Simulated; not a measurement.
YbS in the CsCl-type structure

The computed numbers are results of PBE, scalar-relativistic (no spin polarisation) in a plane-wave PAW code at 420 eV, Γ-centred 7×7×4 mesh, 0.05 eV Gaussian smearing; PAW files: the program's generated set soft_2.

```xyz
4
Lattice="3.4550 0.0000 0.0000 0.0000 3.4550 0.0000 0.0000 0.0000 6.9101" Properties=species:S:1:pos:R:3 pbc="T T T"
Yb    0.0000    0.0000    0.0000
S     1.7275    1.7275    1.7275
Yb    0.0000    0.0000    3.4550
S     1.7275    1.7275    5.1825
```

The start was a prototype's sites filled with these elements. The Crystallography Open Database lists the compound in space group Fm-3m (rock salt), so this is a trial structure.

The cell above (space group Pm-3m at a tolerance of 0.05 Å) comes from a relaxation within its symmetry on a finer mesh. All atoms were then moved at random (spread 0.05 Å) and the cell was relaxed without symmetry.

A non-hydrostatic stress of up to 0.2 GPa remains in this cell.

Question: Is the structure a local minimum under this test?

Answer: It doesn't stay. The energy falls by 309.1 meV/atom and the symmetry goes from Pm-3m to R3m (No. 160, tolerance 0.05 Å), with a volume change of 8.4 %. It stays metallic.

The relaxed cell:

```xyz
4
Lattice="3.7459 0.9870 0.4603 0.9870 3.7459 0.4603 0.9205 0.9205 7.0287" Properties=species:S:1:pos:R:3 pbc="T T T"
Yb   -0.2152   -0.2194   -0.0009
S     2.7855    2.7814    2.1990
Yb    1.0452    1.0410    3.5581
S     2.4483    2.4441    5.6413
```

Conventional cell at that tolerance: a = 3.90 Å, b = 3.90 Å, c = 20.36 Å, α = 90.00°, β = 90.00°, γ = 120.00°.

| step (a selection, trial steps included) | E − E(end) (meV/atom) |
| --- | --- |
| 1 | 314.5 |
| 3 | 309.7 |
| 4 | 309.1 |
| 6 | 309.0 |
| 8 | 296.7 |
| 9 | 255.2 |
| 11 | 149.7 |
| 13 | 117.4 |
| 15 | 150.9 |
| 16 | 74.9 |
| 18 | 74.5 |
| 20 | 8.5 |
| 21 | 0.3 |
| 23 | 0.0 |

Without a U the 4f levels of Yb lie too near the Fermi level, so their share of the states there, and what hangs on it, is overstated. Scalar-relativistic only: spin–orbit splittings of the heavy atoms' levels are missing. Spin polarisation wasn't allowed in this run, so with an open shell this may not be the ground state. The k-mesh is coarse, so small energy differences aren't converged.

Wall times with 4 atoms in the input, where recorded: PBE single point, 3 s; PBE cell relaxation, 9.5 min. They ran on 2 threads of Arm Neoverse V1. Launch command: `dft run input.yaml --threads 2 --pin off --max-ram 2662MiB --backend cpu --events-out ev --progress --plain --runs-dir out`. The times give a sense of scale, and aren't a controlled comparison. The hosts were shared with other jobs. The program was a development build.
